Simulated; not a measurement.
2 distorted cells of OF2, built from a small cell holding one bonded unit. Level of theory: PBE (full-potential LAPW, scalar relativity, no spin–orbit coupling, Dirac core shells, point nuclei). 2×2×2 (half-step shift) k-points (coarse, not zone-converged), Fermi–Dirac occupations at kT = 0.15 eV. In metals such a mesh can move stress, forces and moments by their own size. The run is spin-unpolarised. Holes or spare electrons on the non-metal atoms can carry spin, which this run forbids.

(1) Rank the cells by free energy an atom on this mesh, lowest first.
A.
9.99 Å³ an atom
```yaml
crystal:
  lattice:
    - [3.12865, -0.03618, -0.06041]
    - [-0.03618, 3.10765, 0.01579]
    - [-0.06041, 0.01579, 3.08509]
  atoms:
    - { symbol: O, position: [0.06733, 0.37765, 0.22015] }
    - { symbol: F, position: [0.81524, 0.52403, 0.55870] }
    - { symbol: F, position: [0.34314, 0.03837, 0.33642] }
```
B.
14.33 Å³ an atom
```yaml
crystal:
  lattice:
    - [-2.12200, 2.22244, 2.22020]
    - [2.07885, -2.20683, 2.16145]
    - [2.24047, 2.32531, -2.20459]
  atoms:
    - { symbol: O, position: [0.47194, 0.27603, 0.49485] }
    - { symbol: F, position: [0.24955, 0.81497, 0.29370] }
    - { symbol: F, position: [0.57411, 0.33636, 0.19276] }
```

Answers

(1) B (lowest), A (+0.38 eV an atom).
